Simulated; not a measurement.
All numbers below come from DFT PBE, scalar-relativistic, plane waves, PAW. All cells share a 420 eV cutoff and Γ-centred k meshes spaced about 0.3 Å⁻¹ or finer (0.25 for metals, 2π included). No spin polarisation.

Temperature and zero-point effects are left out.

Two relaxed structures of Ta5N:

A.

Space group P-3m1 (No. 164). a = 3.052 Å, b = 3.052 Å, c = 12.129 Å, α = 90.00°, β = 90.00°, γ = 120.00°
```tsv
atom	site	symmetry	x	y	z
Ta	2d	3m.	0.6667	0.3333	0.8944
Ta	2d	3m.	0.6667	0.3333	0.3038
Ta	1b	-3m.	0.0000	0.0000	0.5000
N	1a	-3m.	0.0000	0.0000	0.0000
```

B.

Space group I4/m (No. 87). a = 6.931 Å, b = 6.931 Å, c = 4.084 Å, α = 90.00°, β = 90.00°, γ = 90.00°
| atom | site | symmetry | x | y | z |
| --- | --- | --- | --- | --- | --- |
| Ta | 2a | 4/m.. | 0.0000 | 0.0000 | 0.0000 |
| Ta | 8h | m.. | 0.1030 | 0.6981 | 0.5000 |
| N | 2b | 4/m.. | 0.0000 | 0.0000 | 0.5000 |

**Question.** Which is lower in energy, and by how much?

**Answer.** B is lower, by 24 meV/atom. A has space group P-3m1 (No. 164), 16.3 Å³/atom and no gap on its mesh; B has space group I4/m (No. 87), 16.3 Å³/atom and no gap. Counting Ta atoms around N (those within 1.25 times the shortest such distance or 1.15 times the sum of covalent radii, 1.27 where that leaves under three), A and B both have N 6. Both come from trial cells of a structure search, whose lowest cell (I4/mmm, 16.0 Å³/atom) lies 47 meV/atom below the lower of the two.

The k mesh leaves some 4 meV/atom of noise in the energy of each metallic cell. These runs have no spin–orbit coupling, which can matter for Ta. Trial moments fell under 0.15 μB along the way in P-3m1 and I4/m; another start might hold them. Cells relaxed within their symmetry can be saddle points. Some types were kept out of the candidates beforehand, so the set may lack a known form.

Wall time of the runs with 6 atoms in the input, where recorded: PBE single point (4 runs), 8.6 to 23 s each; PBE cell relaxation (3 runs), 80 s to 2.3 min each. They ran on one thread of Intel Xeon Platinum 8488C (Sapphire Rapids). Launch command: `dft run input.yaml --threads 1 --pin off --max-ram 2560MiB --backend cpu --events-out ev --progress --plain --runs-dir out`. This isn't a like-for-like benchmark. The hosts were shared with other jobs. The program was a development build.
